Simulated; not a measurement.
**Calculated with an electronic-structure code: LuBi$_{2}$BrO$_{4}$, relaxation**

Input:

```yaml
crystal:
  lattice:
    - [3.822184, 0.0, 0.0]
    - [0.0, 3.822184, 0.0]
    - [0.0, 0.0, 8.853646]
  atoms:
    - { symbol: Br, position: [0.0, 0.0, 0.5] }
    - { symbol: Lu, position: [0.0, 0.0, 0.0] }
    - { symbol: O, position: [0.5, 0.0, 0.848] }
    - { symbol: O, position: [0.0, 0.5, 0.848] }
    - { symbol: O, position: [0.5, 0.0, 0.152] }
    - { symbol: O, position: [0.0, 0.5, 0.152] }
    - { symbol: Bi, position: [0.5, 0.5, 0.7193] }
    - { symbol: Bi, position: [0.5, 0.5, 0.2807] }
  symmetry: { tolerance: 0.0003 }
kpoints:
  mp_grid: { grid: [8, 8, 4], shift: [0, 0, 0] }
magnetization:
  spin_polarized: false
scf:
  occupations: { method: fermi_dirac, width: 0.0103 }
  lower_state_search: "off"
hamiltonian:
  pseudopotentials: { kind: paw }
  xc: pbe
basis:
  ecutwfc: 420
  fft_grid_basis: typed
relax:
  max_steps: 60
output:
  forces: true
  stress: true
  eigenvalues: true
  bader: true
  populations: true
  elf: true
  write_potential: true
  volumetric_format: npy
  dos:
    e_range: [-12, 8]
    de: 0.05
    projected: { site_lists: { Bi: [Bi], Br: [Br], Lu: [Lu], O: [O] } }
checkpoint:
  read: saved_state
```

Run with:

```bash
dft run input.yaml --threads 2 --pin off --max-ram 2560MiB --backend cpu --events-out ev --progress --plain --runs-dir out
```

Origin of the cell: a known structure type with other elements, at an estimated volume, so it need not be a known compound.

The saved state is a converged single point of the same cell.

Steps:

```csv
step,ΔF (meV/atom),max force component (eV/Å),SCF iterations,step was
1,0.0,0.186,7,accepted
2,0.4,0.239,7,rejected
3,-0.5,0.002,8,accepted
```

The starting structure.

Space group P4/mmm (No. 123); the run's cell has a = 3.822 Å, b = 3.822 Å, c = 8.854 Å, α = 90.00°, β = 90.00°, γ = 90.00°. Shortest distances: Bi–O 2.23 Å, Lu–O 2.34 Å, O–O 2.69 Å, Bi–Br 3.33 Å.

The relaxed structure.

Space group P4/mmm (No. 123); the run's cell has a = 3.822 Å, b = 3.822 Å, c = 8.854 Å, α = 90.00°, β = 90.00°, γ = 90.00°. Shortest distances: Bi–O 2.22 Å, Lu–O 2.33 Å, O–O 2.67 Å, Bi–Br 3.34 Å.

```yaml
crystal:
  lattice:
    - [3.82218, 0.00000, 0.00000]
    - [0.00000, 3.82218, 0.00000]
    - [0.00000, 0.00000, 8.85365]
  atoms:
    - { symbol: Br, position: [0.00000, 0.00000, 0.50000] }
    - { symbol: Lu, position: [0.00000, 0.00000, 0.00000] }
    - { symbol: O, position: [0.50000, 0.00000, 0.84919] }
    - { symbol: O, position: [0.00000, 0.50000, 0.84919] }
    - { symbol: O, position: [0.50000, 0.00000, 0.15081] }
    - { symbol: O, position: [0.00000, 0.50000, 0.15081] }
    - { symbol: Bi, position: [0.50000, 0.50000, 0.72120] }
    - { symbol: Bi, position: [0.50000, 0.50000, 0.27880] }
```

```
Free energy lowered by  : 0.5 meV/atom
Final pressure          : 6.67 GPa
Relaxation steps listed : 3
Gap on the mesh         : 1.23 eV
```

Caveats: no spin-orbit coupling, though heavy elements are present; the SCF threshold is looser than advised for a stress; the relaxation held the start's symmetry, so the end may be a saddle point.

The run took 62 s on 2 threads of INTEL(R) XEON(R) PLATINUM 8581C CPU @ 2.30GHz (Emerald Rapids), on a shared host, peak memory 0.67 GiB, from a saved density.
